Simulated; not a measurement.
An input and the part of its output that reports the observables at the nuclei.

The cell is an entry of the Crystallography Open Database (COD), relaxed with PBE at fixed cell and then changed (z stretched by 3 %).

```yaml
crystal:
  lattice:
    - [4.99, 0.0, 0.0]
    - [0.0, 5.05, 0.0]
    - [-0.88509, 0.0, 5.2778436]
  atoms:
    - { symbol: Ta, position: [0.2937581954, 0.0456565804, 0.215885536] }
    - { symbol: Ta, position: [0.7062418046, 0.5456565804, 0.284114464] }
    - { symbol: Ta, position: [0.7062418046, 0.9543434196, 0.784114464] }
    - { symbol: Ta, position: [0.2937581954, 0.4543434196, 0.715885536] }
    - { symbol: "N", position: [0.4428500644, 0.7558901684, 0.479788658] }
    - { symbol: "N", position: [0.5571499356, 0.2558901684, 0.020211342] }
    - { symbol: "N", position: [0.5571499356, 0.2441098316, 0.520211342] }
    - { symbol: "N", position: [0.4428500644, 0.7441098316, 0.979788658] }
    - { symbol: O, position: [0.0620955477, 0.3258306371, 0.3467084211] }
    - { symbol: O, position: [0.9379044523, 0.8258306371, 0.1532915789] }
    - { symbol: O, position: [0.9379044523, 0.6741693629, 0.6532915789] }
    - { symbol: O, position: [0.0620955477, 0.1741693629, 0.8467084211] }
kpoints:
  mp_grid: { grid: [4, 4, 4] }
scf:
  occupations: { method: fermi_dirac, width: 0.02 }
hamiltonian:
  xc: pbe
  pseudopotentials: { kind: paw, frozen_core: stored }
output:
  forces: true
  stress: true
  populations: true
  efg: { quadrupole_moments_barn: { Ta: 3.17, "N": 0.02044, O: -0.02558 } }
```

```sh
dft run input.yaml --threads 1 --pin off --max-ram 3072MiB --backend cpu --events-out ev --progress --plain --runs-dir out
```

Of the output, the block on the nuclei alone is shown; the set-up, the SCF iterations, energies, forces and stress are cut. One atom of each set with nearly equal values is shown.

```
--- PAW observables at the nuclei: V_zz in 10²¹ V/m², potentials from the cell's mean, atoms counted from 1 ---
  atom   1  Ta V_zz =   -12.928073   η = 0.1203   by run symmetry: allowed   C_q = -990.9402 MHz
            electrostatic potential = -14491.974770 V   contact ρ = none
  atom   5  N  V_zz =    +1.094895   η = 0.4144   by run symmetry: allowed   C_q = +0.5411 MHz
            electrostatic potential = -523.443114 V   contact ρ = none
  atom   9  O  V_zz =    -3.246302   η = 0.7867   by run symmetry: allowed   C_q = +2.0079 MHz
            electrostatic potential = -631.012710 V   contact ρ = none
```

The run took 14 s of wall time (14 s of CPU time) and 0.55 GiB at its peak, on 1 thread of Intel Xeon Platinum 8375C CPU @ 2.90GHz (Ice Lake) (x86_64; 8 cores open to the job, memory cap 3.0 GiB, no GPU), a shared host with a load of 0.7 a core.

Without spin–orbit coupling the gradients at and beside Ta can be off by some per cent, at some sites by more. At this changed cell the PBE pressure is -6 GPa.
